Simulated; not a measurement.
Level of theory: DFT PBE, scalar-relativistic, plane waves, PAW. Settings: cutoff 420 eV, Γ-centred meshes spaced at most about 0.3 Å⁻¹, and about 0.25 Å⁻¹ or finer for metals (2π included), Gaussian smearing. No spin polarisation in the final relaxations.

Each of these unrelaxed guesses is relaxed in cell and atoms within its symmetry. A guess keeps its type if space group and coordination stay and the shape of the cell changes little (axis ratios within about 15 %, angles within 6°); the volume may change.

1. SnPdS4

Space group Cmmm (No. 65). a = 9.009 Å, b = 9.013 Å, c = 3.995 Å, α = 90.00°, β = 90.00°, γ = 90.00°
```csv
atom,site,symmetry,x,y,z
Sn,2a,mmm,0.0000,0.0000,0.0000
Pd,2c,mmm,0.5000,0.0000,0.5000
S,4h,2mm,0.2073,0.0000,0.5000
S,4i,m2m,0.5000,0.8078,0.0000
```

2. Si4Sn

Space group P-3m1 (No. 164). a = 2.958 Å, b = 2.958 Å, c = 23.460 Å, α = 90.00°, β = 90.00°, γ = 120.00°
```
atom  site  symmetry       x       y       z
  Si    2d       3m. 0.3333  0.6667  0.8500
  Si    2d       3m. 0.3333  0.6667  0.0500
  Si    2d       3m. 0.3333  0.6667  0.2500
  Si    2d       3m. 0.3333  0.6667  0.4500
  Sn    2d       3m. 0.3333  0.6667  0.6500
```

3. Mo4N (collinear spin from parallel moments)

Space group P-43m (No. 215). a = 4.311 Å, b = 4.311 Å, c = 4.311 Å, α = 90.00°, β = 90.00°, γ = 90.00°
| atom | site | symmetry | x | y | z |
| --- | --- | --- | --- | --- | --- |
| Mo | 4e | .3m | 0.2957 | 0.2957 | 0.2957 |
| N | 1b | -43m | 0.5000 | 0.5000 | 0.5000 |

4. Zr2Si2C

Space group Immm (No. 71). a = 3.878 Å, b = 5.037 Å, c = 7.870 Å, α = 90.00°, β = 90.00°, γ = 90.00°
```
atom  site  symmetry       x       y       z
  Zr    4j       mm2  0.0000  0.5000  0.7941
  Si    4h       m2m  0.5000  0.7136  0.0000
   C    2a       mmm  0.0000  0.0000  0.0000
```

Question: Which guesses survive the relaxation?

Answer: Guesses 1 and 3 keep their type.

```csv
guess,kept,start group,end group,V start (Å³/atom),V end,"b/a and c/a, end over start",nearest neighbours start,nearest neighbours end
1,yes,Cmmm,Cmmm,27.0,21.5,"1.00, 1.06","Pd 6, S 3, Sn 6","Pd 6, S 3, Sn 6"
2,no,P-3m1,P-3m1,17.8,20.0,"1.00, 0.57","Si 12, Sn 12","Si 3, Sn 8"
3,yes,P-43m,P-43m,16.0,14.9,"1.00, 1.00","Mo 1, N 4","Mo 1, N 4"
4,no,Immm,Immm,15.4,15.9,"1.65, 1.14","C 4, Si 3, Zr 10","C 4, Si 9, Zr 2"
```

Neighbours count within 15 % of an atom's shortest distance; end groups are read at 0.02 Å (0.05 Å in metals).

No dispersion correction is applied, so the spacing and binding between layers, chains or molecules are poorly described (Si4Sn P-3m1). A magnetic state wasn't ruled out in cells without spin, among them SnPdS4 Cmmm. Cells relaxed within their symmetry can be saddle points.

Time and hardware: 4 of the runs behind this (PBE cell relaxation; inputs of 5 to 10 atoms) needed 31 s to 4.2 min of wall time each, on one thread of various AMD EPYC and Intel Xeon processors. Launch command: `dft run input.yaml --threads 1 --pin off --max-ram 2560MiB --backend cpu --events-out ev --progress --plain --runs-dir out`. The hosts were shared with other jobs. The program was a development build.
